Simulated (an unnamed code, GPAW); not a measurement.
# ZnGeAs2 with PBE in single-zeta orbitals from a Python script

These are simulated results from GPAW 26.7.0, not measurements. The cell was built from a prototype and was relaxed with r2SCAN in plane waves (unnamed code). It may be hypothetical. All runs are without spin polarisation.

Space group P3m1 (No. 156), trigonal; a = 4.006 Å, c = 6.571 Å in the conventional setting, 22.83 Å³ an atom. Around Zn lie 4 As at 2.39–2.56 Å; around Ge lie 4 As at 2.39–2.53 Å; around As lie 3 Ge at 2.53 Å and 1 Zn at 2.56 Å; around As lie 3 Zn at 2.39 Å and 1 Ge at 2.39 Å.

The basis is minimal: single zeta, one radial function for each shell that the log's basis lists. It describes the filled bands fairly and the empty ones poorly.

Input script:

```python
import json
from ase import Atoms
from gpaw import GPAW, PW, FermiDirac

atoms = Atoms(['Zn', 'Ge', 'As', 'As'],
              cell=[[4.00616578, 0.0, 0.0], [-2.00308289, 3.46944134, 0.0], [0.0, 0.0, 6.57083226]],
              scaled_positions=[[0.333333333, 0.666666667, -0.023683399], [0.666666667, 0.333333333, 0.522310532], [0.333333333, 0.666666667, 0.365228978], [0.666666667, 0.333333333, 0.886143889]],
              pbc=True)
calc = GPAW(mode='lcao', basis='sz(dzp)', h=0.2, xc='PBE', kpts={'size': (6, 6, 4), 'gamma': True},
            occupations=FermiDirac(0.02), maxiter=100, legacy_gpaw=True, txt='gpaw.txt')
atoms.calc = calc
res = {'energy': atoms.get_potential_energy(force_consistent=True)}
res['electrons'] = calc.get_number_of_electrons()
res['k'] = calc.get_ibz_k_points().tolist()
res['levels'] = [calc.get_eigenvalues(kpt=i).tolist() for i in range(len(res['k']))]
points = [[0.0, 0.0, 0.0], [0.5, 0.0, 0.0], [0.333333, 0.333333, 0.0], [0.0, 0.0, 0.5], [0.5, 0.0, 0.5], [0.333333, 0.333333, 0.5], [0.0, 0.333333, 0.25]]
bands = calc.fixed_density(kpts=points, symmetry='off', txt='bands.txt')
res['points'] = [bands.get_eigenvalues(kpt=i).tolist() for i in range(len(points))]
json.dump(res, open('results.json', 'w'))
print('free energy (eV):', round(res['energy'], 5))
```

Command: `python run.py`.

The log gpaw.txt, trimmed of paths, versions and times, then the last line on the terminal. An iter line gives the energy in eV and the logarithms of the changes of orbitals (plane waves alone) and density (c: converged):

```
___ ___ ___ _ _ _
 |   |   |_  | | | |

 | | | | | . | | | |

 |__ |  _|___|_____|  26.7.0
 |___|_|

Input parameters:
  basis: sz(dzp)
  h: 0.2
  kpts: {gamma: True,
         size: (6, 6, 4)}
  maxiter: 100
  mode: lcao
  occupations: {fixmagmom: False,
                name: fermi-dirac,
                width: 0.02}
  xc: PBE

System changes: positions, numbers, cell, pbc, initial_charges, initial_magmoms

Initialize ...

species:
  Zn:
    name:    Zinc
    Z:       30.0
    valence: 12
    core:    18
    charge:  0.0  # [|e|]
    compensation charges:
      type: gauss
      rc: 0.37  # [Å]
      lmax: 2
    cutoffs:
      filter: 2.14  # [Å]
      core: 2.28  # [Å]
    projectors
    | kind |    occ | energy [eV] | rcut [Å] |

    |------|--------|-------------|----------|

    |   4s |  2.000 |      -5.977 |    1.286 |

    |   4p |  0.000 |      -1.117 |    1.270 |

    |   3d | 10.000 |     -10.142 |    1.180 |

    |    s |        |      21.234 |    1.286 |

    |    p |        |      26.095 |    1.270 |

    |    d |        |      17.070 |    1.180 |

    LCAO basis set for Zn:
      Name: sz(dzp)
      Number of radial functions: 3
      Number of spherical harmonics: 9
        l=0, rc=8.1562 Bohr: 4s-sz confined orbital
        l=1, rc=12.4062 Bohr: 4p-sz confined orbital
        l=2, rc=4.3594 Bohr: 3d-sz confined orbital
      Number of RI-basis functions 0

  Ge:
    name:    Germanium
    Z:       32.0
    valence: 4
    core:    28
    charge:  0.0  # [|e|]
    compensation charges:
      type: gauss
      rc: 0.32  # [Å]
      lmax: 2
    cutoffs:
      filter: 1.77  # [Å]
      core: 3.42  # [Å]
    projectors
    | kind |    occ | energy [eV] | rcut [Å] |

    |------|--------|-------------|----------|

    |   4s |  2.000 |     -11.726 |    1.005 |

    |   4p |  2.000 |      -3.896 |    1.005 |

    |    s |        |      15.485 |    1.005 |

    |    p |        |      23.315 |    1.005 |

    |    d |        |       0.000 |    1.005 |

    LCAO basis set for Ge:
      Name: sz(dzp)
      Number of radial functions: 2
      Number of spherical harmonics: 4
        l=0, rc=6.6406 Bohr: 4s-sz confined orbital
        l=1, rc=8.9688 Bohr: 4p-sz confined orbital
      Number of RI-basis functions 0

  As:
    name:    Arsenic
    Z:       33.0
    valence: 5
    core:    28
    charge:  0.0  # [|e|]
    compensation charges:
      type: gauss
      rc: 0.33  # [Å]
      lmax: 2
    cutoffs:
      filter: 1.87  # [Å]
      core: 2.96  # [Å]
    projectors
    | kind |    occ | energy [eV] | rcut [Å] |

    |------|--------|-------------|----------|

    |   4s |  2.000 |     -14.487 |    1.058 |

    |   4p |  3.000 |      -5.196 |    1.058 |

    |    s |        |      12.725 |    1.058 |

    |    p |        |      22.016 |    1.058 |

    |    d |        |       0.000 |    1.058 |

    LCAO basis set for As:
      Name: sz(dzp)
      Number of radial functions: 2
      Number of spherical harmonics: 4
        l=0, rc=6.1250 Bohr: 4s-sz confined orbital
        l=1, rc=7.9531 Bohr: 4p-sz confined orbital
      Number of RI-basis functions 0

Reference energy: -228964.911706  # eV

Spin-paired calculation

Convergence criteria:
 Maximum [total energy] change in last 3 cyles: 0.0005 eV / valence electron
 Maximum integral of absolute [dens]ity change: 0.0001 electrons / valence electron
 Maximum integral of absolute [eigenst]ate change: 4e-08 eV^2 / valence electron
 Maximum number of scf [iter]ations: 100
 (Square brackets indicate name in SCF output, whereas a 'c' in
 the SCF output indicates the quantity has converged.)

Symmetries present (total): 2

  ( 1  0  0)  (-1  0  0)
  ( 0  1  0)  ( 1  1  0)
  ( 0  0  1)  ( 0  0  1)

144 k-points: 6 x 6 x 4 Monkhorst-Pack grid + [1/12,1/12,1/8]
47 k-points in the irreducible part of the Brillouin zone
       k-points in crystal coordinates                weights
   0:     0.00000000    0.00000000    0.00000000          1/144
   1:     0.00000000    0.00000000    0.25000000          2/144
   2:     0.00000000    0.00000000    0.50000000          1/144
   3:     0.00000000    0.16666667   -0.25000000          2/144
   4:     0.00000000    0.16666667    0.00000000          2/144
   5:     0.00000000    0.16666667    0.25000000          2/144
   6:     0.00000000    0.16666667    0.50000000          2/144
   7:     0.00000000    0.33333333   -0.25000000          2/144
   8:     0.00000000    0.33333333    0.00000000          2/144
   9:     0.00000000    0.33333333    0.25000000          2/144
          ...
  46:     0.50000000    0.50000000    0.50000000          2/144

Wave functions: LCAO
  Diagonalizer: Serial LAPACK
  Atomic Correction: dense with blas
  Data-type: complex

Occupation numbers: Fermi-Dirac:
  width: 0.0200  # eV

Eigensolver
   LCAO using direct dense diagonalizer

Densities:
  Coarse grid: 16*16*32 grid
  Fine grid: 32*32*64 grid
  Total Charge: 0.000000

Density mixing:
  Method: separate
  Backend: msr1
  Linear mixing parameter: 0.05
  old densities: 10
  Width of damping distribution: 1.1
  Damping of long wavelength oscillations: 20

Hamiltonian:
  XC and Coulomb potentials evaluated on a 32*32*64 grid
  Using the PBE Exchange-Correlation functional
  Interpolation: tri-quintic (5. degree polynomial)
  Poisson solver: FastPoissonSolver using
    Stencil: 8*3+1=25 point O(h^6) finite-difference Laplacian
    FFT axes: [np.int64(0), np.int64(1), np.int64(2)]
    FST axes: []

XC parameters: PBE with 2 nearest neighbor stencil

Total number of cores used: 1

Number of atoms: 4
Number of atomic orbitals: 21
Number of bands in calculation: 20
Number of valence electrons: 26
Bands to converge: occupied
Positions:
   0 Zn    -0.000000    2.312961   -0.155620    ( 0.0000,  0.0000,  0.0000)
   1 Ge     2.003083    1.156480    3.432015    ( 0.0000,  0.0000,  0.0000)
   2 As    -0.000000    2.312961    2.399858    ( 0.0000,  0.0000,  0.0000)
   3 As     2.003083    1.156480    5.822703    ( 0.0000,  0.0000,  0.0000)

Unit cell:
           periodic     x           y           z      points  spacing
  1. axis:    yes    4.006166    0.000000    0.000000    16     0.2168
  2. axis:    yes   -2.003083    3.469441    0.000000    16     0.2168
  3. axis:    yes    0.000000    0.000000    6.570832    32     0.2053

  Lengths:   4.006166   4.006166   6.570832
  Angles:   90.000000  90.000000 120.000000

Effective grid spacing dv^(1/3) = 0.2234

iter:   1   -13.478549        c
iter:   2   -13.374978        c -1.16
iter:   3   -13.053814        c -1.19
iter:   4   -13.037091        c -1.75
iter:   5   -13.024961        c -1.97
iter:   6   -13.024493c       c -2.59
iter:   7   -13.023932c       c -2.83
iter:   8   -13.023946c       c -3.04
iter:   9   -13.023898c       c -3.59
iter:  10   -13.023897c       c -4.68c

Converged after 10 iterations.

Energy contributions relative to reference atoms: (reference = -228964.911706)

Kinetic:        +30.517962
Potential:      -25.744029
External:        +0.000000
XC:             -17.836328
Entropy (-ST):   -0.001942
Local:           +0.039468
SIC:             +0.000000
--------------------------
Free energy:    -13.024868
Extrapolated:   -13.023897

Showing only first 2 kpts
 Kpt  Band  Eigenvalues  Occupancy
  0    11      4.65631    2.00000
  0    12      5.56145    0.00000
  0    13      5.56166    0.00000
  0    14      7.41460    0.00000

  1    11      4.81847    2.00000
  1    12      5.35687    0.00257
  1    13      5.35717    0.00253
  1    14      8.00483    0.00000

Fermi level: 5.22373

No gap
No difference between direct/indirect transitions

free energy (eV): -13.02487
```

The gap in the log is over the mesh alone; results.json adds the listed points. PBE in single-zeta orbitals gives no gap (an overlap of 0.39 eV at the points read). On the same cell, plane-wave PBE (unnamed code, 12×12×4 k points and the special points) gives no gap (an overlap of 0.46 eV at the points read) and r2SCAN no gap (an overlap of 0.38 eV at the points read); on shared hosts these took about 18 and 50 core-seconds on the 4-atom cell.

Spin-orbit coupling is left out.
